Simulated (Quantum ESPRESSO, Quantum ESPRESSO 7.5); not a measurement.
## 2H-WS2, 2 layers, AA' stacking against a metal electrode, stepped through the charge of the slab

Aim: how the results for 2H-WS2, 2 layers, AA' stacking against a metal electrode change with the charge of the slab.

Main program and level: Quantum ESPRESSO 7.5; plane-wave DFT, PBE, GBRV ultrasoft pseudopotentials (geometry by pw.x at PBE-D3(BJ), GBRV ultrasoft).

## (1) The structure

The cell holds 6 atoms: 4 S and 2 W. Cell: a = 3.180 Å, b = 3.180 Å, c = 26.151 Å, α = 90.0°, β = 90.0°, γ = 120.0°. It derives from WS2. Vacuum lies along c.

Set-up: The slab is relaxed neutral under PBE-D3(BJ), then held. ESM with bc3: vacuum below and a metal electrode about 6 Å above the top atoms. Fermi-Dirac smearing of 0.004 Ry and a dense mesh. Charges are set per cell from the starting area.

Members 2, 3, 4.5, 6, 7 and 8 took the same steps and show in the table alone.

## (2) Relaxing cell and ions of the reference

What the set-up leaves free in this member is relaxed.

Input file ref.relax.in:

```
&control
  prefix = 'ref.relax'
  outdir = './out'
  pseudo_dir = './pseudo'
  nstep = 80
  forc_conv_thr = 0.0004
  calculation = 'vc-relax'
  etot_conv_thr = 1e-06
/
&system
  ibrav = 0
  nat = 6
  ntyp = 2
  ecutwfc = 50
  ecutrho = 250
  vdw_corr = 'grimme-d3'
  dftd3_version = 4
  occupations = 'smearing'
  smearing = 'fd'
  degauss = 0.004
/
&electrons
  conv_thr = 1e-09
  mixing_beta = 0.4
  electron_maxstep = 120
  mixing_mode = 'plain'
/
&ions
/
&cell
  cell_dofree = '2Dxy'
  press_conv_thr = 0.3
/
ATOMIC_SPECIES
  S   32.0600  s_pbe_v1.4.uspp.F.UPF
  W   183.8400  w_pbe_v1.2.uspp.F.UPF
CELL_PARAMETERS angstrom
  3.18000000000000 0.00000000000000 0.00000000000000
  -1.59000000000000 2.75396078403451 0.00000000000000
  0.00000000000000 0.00000000000000 26.15124046483792
ATOMIC_POSITIONS crystal
  S   0.333333333300 0.666666666700 0.305912830818
  W   0.000000000000 0.000000000000 0.372365132327
  S   0.333333333300 0.666666666700 0.438817433836
  S   0.000000000000 0.000000000000 0.561182566164
  W   0.333333333300 0.666666666700 0.627634867673
  S   0.000000000000 0.000000000000 0.694087169182
K_POINTS automatic
  12 12 1 0 0 0
```

On the command line:

```bash
OMP_NUM_THREADS=1 mpirun -n 4 pw.x -nk 4 -in ref.relax.in > ref.relax.out
```

The program printed:

```text
Program PWSCF v.7.5 starts
[citation notice left out]

     Parallel version (MPI & OpenMP), running on       4 processor cores
     Number of MPI processes:                 4
     Threads/MPI process:                     1

     MPI processes distributed on     1 nodes
[...]
Current dimensions of program PWSCF are:
     Max number of different atomic species (ntypx) = 10
     Max number of k-points (npk) =  40000
     Max angular momentum in pseudopotentials (lmaxx) =  4
     Message from routine setup:
     using ibrav=0 with symmetry is DISCOURAGED, use correct ibrav instead

     K-points division:     npool     =       4
     Subspace diagonalization in iterative solution of the eigenvalue problem:
     a serial algorithm will be used

     G-vector sticks info
     --------------------
     sticks:   dense  smooth     PW     G-vecs:    dense   smooth      PW
     Sum         625     499    151               103017    74065   12273

     Using Slab Decomposition

     bravais-lattice index     =            0
     lattice parameter (alat)  =       6.0093  a.u.
     unit-cell volume          =    1545.5169 (a.u.)^3
     number of atoms/cell      =            6
     number of atomic types    =            2
     number of electrons       =        52.00
     number of Kohn-Sham states=           31
     kinetic-energy cutoff     =      50.0000  Ry
     charge density cutoff     =     250.0000  Ry
     scf convergence threshold =      1.0E-09
     mixing beta               =       0.4000
     number of iterations used =            8  plain     mixing
     energy convergence thresh.=      1.0E-06
     force convergence thresh. =      4.0E-04
     press convergence thresh. =      3.0E-01
     Exchange-correlation= SLA  PW   PBE  PBE
                           (   1   4   3   4   0   0   0)
     nstep                     =           80

     celldm(1)=   6.009329  celldm(2)=   0.000000  celldm(3)=   0.000000
     celldm(4)=   0.000000  celldm(5)=   0.000000  celldm(6)=   0.000000

     crystal axes: (cart. coord. in units of alat)
               a(1) = (   1.000000   0.000000   0.000000 )
               a(2) = (  -0.500000   0.866025   0.000000 )
               a(3) = (   0.000000   0.000000   8.223661 )

     reciprocal axes: (cart. coord. in units 2 pi/alat)
               b(1) = (  1.000000  0.577350 -0.000000 )
               b(2) = (  0.000000  1.154701  0.000000 )
               b(3) = (  0.000000 -0.000000  0.121600 )

     PseudoPot. # 1 for S  read from file:
     ./pseudo/s_pbe_v1.4.uspp.F.UPF
     Pseudo is Ultrasoft + core correction, Zval =  6.0
     Generated by new atomic code, or converted to UPF format
     Using radial grid of  907 points,  6 beta functions with:
                l(1) =   0
                l(2) =   0
                l(3) =   1
                l(4) =   1
                l(5) =   2
                l(6) =   2
     Q(r) pseudized with  8 coefficients,  rinner =    1.300   1.300   1.300
                                                       1.300   1.300

     PseudoPot. # 2 for W  read from file:
     ./pseudo/w_pbe_v1.2.uspp.F.UPF
     Pseudo is Ultrasoft + core correction, Zval = 14.0
     Generated by new atomic code, or converted to UPF format
     Using radial grid of  923 points,  8 beta functions with:
                l(1) =   0
                l(2) =   0
                l(3) =   0
                l(4) =   1
                l(5) =   1
                l(6) =   2
                l(7) =   2
                l(8) =   3
     Q(r) pseudized with  6 coefficients,  rinner =    1.350   1.350   1.350
                                                       1.350   1.350   1.350
                                                       1.350

     atomic species   valence    mass     pseudopotential
     S                 6.00    32.06000     S ( 1.00)
     W                14.00   183.84000     W ( 1.00)

     12 Sym. Ops., with inversion, found ( 6 have fractional translation)

   Cartesian axes

     site n.     atom                  positions (alat units)
         1        S      tau(   1) = (  -0.0000000   0.5773503   2.5157233  )
         2        W      tau(   2) = (   0.0000000   0.0000000   3.0622044  )
         3        S      tau(   3) = (  -0.0000000   0.5773503   3.6086856  )
         4        S      tau(   4) = (   0.0000000   0.0000000   4.6149749  )
         5        W      tau(   5) = (  -0.0000000   0.5773503   5.1614561  )
         6        S      tau(   6) = (   0.0000000   0.0000000   5.7079373  )

     --------------------------------------------
     DFT-D3 Dispersion Correction (3-body terms):
     --------------------------------------------
       Reference C6 values for interpolation:

         atom   Coordination number   C6
         S          0.000           268.01
         S          0.995           261.99
         S          1.990           251.62
         W          0.000          1628.72
         W          1.929          1086.81
         W         10.915           796.19

       Values used:

         atom   Coordination number  R0_AB[au]  C6      C8
         S          3.493            3.128    251.62  12327.25
         W          9.581            3.766    796.19 128250.55
         S          3.546            3.128    251.62  12327.25
         S          3.546            3.128    251.62  12327.25
         W          9.581            3.766    796.19 128250.55
         S          3.493            3.128    251.62  12327.25

         Molecular C6 ( Ry / a.u.^6 ) =     14354.95

     number of k points=    19  Fermi-Dirac smearing, width (Ry)=  0.0040
                       cart. coord. in units 2pi/alat
        k(    1) = (   0.0000000   0.0000000   0.0000000), wk =   0.0138889
        k(    2) = (   0.0000000   0.0962250   0.0000000), wk =   0.0833333
        k(    3) = (   0.0000000   0.1924501   0.0000000), wk =   0.0833333
        k(    4) = (   0.0000000   0.2886751   0.0000000), wk =   0.0833333
        k(    5) = (   0.0000000   0.3849002   0.0000000), wk =   0.0833333
        k(    6) = (   0.0000000   0.4811252   0.0000000), wk =   0.0833333
        k(    7) = (   0.0000000  -0.5773503   0.0000000), wk =   0.0416667
        k(    8) = (   0.0833333   0.1443376   0.0000000), wk =   0.0833333
        k(    9) = (   0.0833333   0.2405626   0.0000000), wk =   0.1666667
        k(   10) = (   0.0833333   0.3367877   0.0000000), wk =   0.1666667
[...]
k(   19) = (   0.3333333   0.5773503   0.0000000), wk =   0.0277778

     Dense  grid:   103017 G-vectors     FFT dimensions: (  36,  36, 250)

[...]
atom    3 type  1   force =     0.00000000    0.00000000   -0.02454674
     atom    4 type  1   force =     0.00000000   -0.00000000    0.02454674
     atom    5 type  2   force =     0.00000000   -0.00000000   -0.00138923
     atom    6 type  1   force =     0.00000000    0.00000000   -0.02731747

     Total force =     0.051975     Total SCF correction =     0.000062

     Computing stress (Cartesian axis) and pressure

     negative rho (up, down):  1.382E-01 0.000E+00
          total   stress  (Ry/bohr**3)                   (kbar)     P=      -11.53
   0.00000867  -0.00000000   0.00000000            1.27       -0.00        0.00
   0.00000000   0.00000867   0.00000000            0.00        1.27        0.00
   0.00000000   0.00000000  -0.00025251            0.00        0.00      -37.15

     Energy error            =      2.4E-02 Ry
     Gradient error          =      2.7E-02 Ry/Bohr
     Cell gradient error     =      1.3E+00 kbar

     number of scf cycles    =   3
     number of bfgs steps    =   2

     enthalpy           old  =    -415.1593420848 Ry
     enthalpy           new  =    -415.1829638432 Ry

     CASE: enthalpy          _new < enthalpy          _old

     new trust radius        =       0.0644723359 bohr
     new conv_thr            =       0.0000000007 Ry

     new unit-cell volume =   1494.31632 a.u.^3 (   221.43483 Ang^3 )
     density =      3.71890 g/cm^3

CELL_PARAMETERS (angstrom)
   3.126882097   0.000000000   0.000000000
  -1.563441049   2.707959331   0.000000000
   0.000000000   0.000000000  26.151240465

ATOMIC_POSITIONS (crystal)
S                0.3333333333        0.6666666667        0.3116206465
W               -0.0000000000       -0.0000000000        0.3724765928
S                0.3333333333        0.6666666667        0.4333305708
S                0.0000000000        0.0000000000        0.5666694292
W                0.3333333333        0.6666666667        0.6275234072
S                0.0000000000        0.0000000000        0.6883793535

[...]
NEW-OLD atomic charge density approx. for the potential
     New effective cutoffs (rho, wfc):  258.42   51.71

     Check: negative core charge=   -0.000001

     negative rho (up, down):  1.382E-01 0.000E+00

     total cpu time spent up to now is      266.0 secs

     per-process dynamical memory:   133.8 Mb

[...]
!    total energy              =    -415.18612770 Ry
[...]
Total force =     0.003556     Total SCF correction =     0.000047
[...]
number of bfgs steps    =   3
[...]
new trust radius        =       0.0169843159 bohr
[...]
!    total energy              =    -415.18669148 Ry
[...]
Total force =     0.003970     Total SCF correction =     0.000004
[...]
number of bfgs steps    =   4
[...]
new trust radius        =       0.0186827475 bohr
[...]
!    total energy              =    -415.18715786 Ry
[...]
Total force =     0.003620     Total SCF correction =     0.000030
[...]
number of bfgs steps    =   5
[...]
new trust radius        =       0.0280241213 bohr
[...]
!    total energy              =    -415.19003285 Ry
[...]
Total force =     0.000560     Total SCF correction =     0.000008
[...]
number of bfgs steps    =  19
[...]
new trust radius        =       0.0201603977 bohr
[...]
iteration # 11     ecut=    50.00 Ry     beta= 0.40
[...]
negative rho (up, down):  1.396E-01 0.000E+00

[...]
End of self-consistent calculation

          k = 0.0000 0.0000 0.0000 (  9219 PWs)   bands (ev):

   -71.8751 -71.8751 -36.1214 -36.1213 -35.9597 -35.9597 -35.9597 -35.9597
   -12.7201 -12.5964 -11.1304 -10.9075  -4.5380  -3.9903  -0.6981  -0.6981
    -0.6901  -0.6901  -0.5273   0.5296   0.5296   0.5583   0.5583   0.5607
     1.8925   2.5747   5.0366   5.0367   5.0491   5.0491   5.1507

          k = 0.0000 0.0964 0.0000 (  9229 PWs)   bands (ev):

   -71.8740 -71.8740 -36.1172 -36.1171 -35.9831 -35.9831 -35.9651 -35.9651
   -12.6048 -12.4811 -11.0839 -10.8678  -4.4012  -3.8537  -1.0017  -0.9883
    -0.7696  -0.5869  -0.5755  -0.0835   0.3467   0.3779   0.6188   0.9431
     1.8673   2.4114   4.9212   4.9453   4.9476   5.0201   5.0274

          k = 0.0000 0.1928 0.0000 (  9216 PWs)   bands (ev):

   -71.8708 -71.8708 -36.1056 -36.1056 -36.0466 -36.0466 -35.9799 -35.9799
   -12.2759 -12.1530 -10.9512 -10.7554  -4.0304  -3.4900  -1.7094  -1.6754
    -1.2806  -0.8121  -0.2831  -0.2599  -0.0767  -0.0428   0.5598   0.9581
     1.6928   1.9099   4.4253   4.7111   4.8037   4.9279   4.9354

          k = 0.0000 0.2893 0.0000 (  9204 PWs)   bands (ev):

   -71.8665 -71.8665 -36.1322 -36.1322 -36.0898 -36.0898 -36.0001 -36.0001
   -11.7850 -11.6667 -10.7549 -10.5915  -3.6182  -3.1770  -2.4395  -2.2901
    -1.8669  -1.5627  -0.5519  -0.5102   0.1339   0.1717   0.3037   0.6746
     1.2401   1.3139   4.2963   4.6437   4.7213   4.7608   5.2432

          k = 0.0000 0.3857 0.0000 (  9236 PWs)   bands (ev):

   -71.8621 -71.8621 -36.2167 -36.2167 -36.0740 -36.0739 -36.0202 -36.0201
   -11.2248 -11.1196 -10.5353 -10.4150  -3.7575  -3.5707  -2.7164  -2.4050
    -2.3376  -2.0819  -0.9446  -0.9006   0.0479   0.3427   0.5171   0.5832
     0.8694   1.0158   4.5846   4.6856   4.7715   4.9447   5.6662

          k = 0.0000 0.4821 0.0000 (  9248 PWs)   bands (ev):

   -71.8590 -71.8590 -36.2778 -36.2778 -36.0623 -36.0623 -36.0348 -36.0348
   -10.7443 -10.6635 -10.3523 -10.2803  -4.2385  -4.0881  -2.9974  -2.8248
    -2.4215  -2.0813  -1.1985  -1.1531  -0.0743   0.1182   0.7575   0.8514
     0.9678   1.1220   4.8969   4.9412   5.0759   5.2846   5.9421

[...]
the Fermi energy is     3.2158 ev

!    total energy              =    -415.19011842 Ry
     estimated scf accuracy    <          5.7E-12 Ry
     smearing contrib. (-TS)   =      -0.00000002 Ry
     internal energy E=F+TS    =    -415.19011840 Ry

     The total energy is F=E-TS. E is the sum of the following terms:
     one-electron contribution =   -3007.60127987 Ry
     hartree contribution      =    1508.40509460 Ry
     xc contribution           =    -116.41586248 Ry
     ewald contribution        =    1200.57576454 Ry
     DFT-D3 Dispersion         =      -0.15383520 Ry

     convergence has been achieved in  11 iterations

     negative rho (up, down):  1.396E-01 0.000E+00

     Forces acting on atoms (cartesian axes, Ry/au):

     atom    1 type  1   force =    -0.00000000   -0.00000000   -0.00012214
     atom    2 type  2   force =     0.00000000    0.00000000    0.00016788
     atom    3 type  1   force =    -0.00000000   -0.00000000    0.00046526
     atom    4 type  1   force =     0.00000000    0.00000000   -0.00046526
     atom    5 type  2   force =     0.00000000    0.00000000   -0.00016788
     atom    6 type  1   force =     0.00000000    0.00000000    0.00012214

     Total force =     0.000721     Total SCF correction =     0.000007

     Computing stress (Cartesian axis) and pressure

     negative rho (up, down):  1.396E-01 0.000E+00
          total   stress  (Ry/bohr**3)                   (kbar)     P=       -4.71
  -0.00004440   0.00000000  -0.00000000           -6.53        0.00       -0.00
   0.00000000  -0.00004440  -0.00000000            0.00       -6.53       -0.00
  -0.00000000  -0.00000000  -0.00000725           -0.00       -0.00       -1.07

     Energy error            =      8.6E-05 Ry
     Gradient error          =      4.7E-04 Ry/Bohr
     Cell gradient error     =      6.5E+00 kbar

     number of scf cycles    =  21
     number of bfgs steps    =  20

     enthalpy           old  =    -415.1900328483 Ry
     enthalpy           new  =
```

Wall time 29 min (4 MPI ranks of Intel Xeon at 2.70GHz, shared host); peak memory 1.3 GiB.

Relaxation path (22 of 26):

```
step  energy less that of the first step (eV)  largest force (eV/Å)  volume (Å³)
   1                                   0.0000                2.6642       229.02
   2                                  -0.5719                1.8107       225.24
   3                                  -0.8933                0.7024       221.99
   5                                  -0.9440                0.0619       222.41
   6                                  -0.9503                0.0519       223.48
   7                                  -0.9554                0.0380       225.10
   8                                  -0.9562                0.0384       225.86
   9                                  -0.9564                0.0388       225.97
  11                                  -0.9570                0.0391       226.13
  12                                  -0.9577                0.0394       226.22
  13                                  -0.9586                0.0397       226.32
  14                                  -0.9601                0.0402       226.45
  15                                  -0.9623                0.0410       226.61
  16                                  -0.9657                0.0418       226.82
  18                                  -0.9770                0.0337       227.47
  19                                  -0.9849                0.0281       227.91
  20                                  -0.9894                0.0068       228.41
  21                                  -0.9906                0.0120       228.10
  22                                  -0.9941                0.0400       226.82
  24                                  -0.9952                0.0038       225.94
  25                                  -0.9952                0.0001       225.97
  26                                  -0.9937                0.0002       225.97
```

```
cell as run  before  after  change
      a (Å)   3.180  3.159  -0.7 %
      b (Å)   3.180  3.159  -0.7 %
```

The atoms that moved most (Å, along periodic axes as changes of fractional coordinates times the final cell, across vacuum about the mean position):

```
atom     dx     dy      dz  length
  S6  0.000  0.000  -0.438   0.438
  S1  0.000  0.000   0.438   0.438
  W2  0.000  0.000   0.277   0.277
  W5  0.000  0.000  -0.277   0.277
  S3  0.000  0.000   0.115   0.115
  S4  0.000  0.000  -0.115   0.115
```

Final coordinates:

```xyz
6
Lattice="3.1587 0.0000 0.0000 -1.5794 2.7355 0.0000 0.0000 0.0000 26.1512" Properties=species:S:1:pos:R:3
S     0.0000    1.8237    8.4377
W     0.0000    0.0000   10.0151
S     0.0000    1.8237   11.5910
S     0.0000    0.0000   14.5603
W     0.0000    1.8237   16.1361
S     0.0000    0.0000   17.7135
```

 The last row is no step: it is a fresh SCF in the final cell with a new plane-wave basis, +1 meV from the row before.

Read from the output:

| Property | Result |
| --- | --- |
| free energy | -5648.9525 eV |
| Fermi energy | 3.274 eV |

(Part 1 of 3 ends here.)

[Logs are printed without paths, hosts, clocks, repeated set-up lines and the standing remarks that a program may print on its own settings, such as how far it seeks lower states.]

[Hosts, paths, dates, database ids (printed as entryN), source tags and the programs' standing remarks are cut or masked in the printed files.]

[Maps of the electrostatic potential energy from the unnamed code leave out the sawtooth potential of an applied field or a dipole correction, so their vacuum need not be flat; planar profiles and work functions include it.]
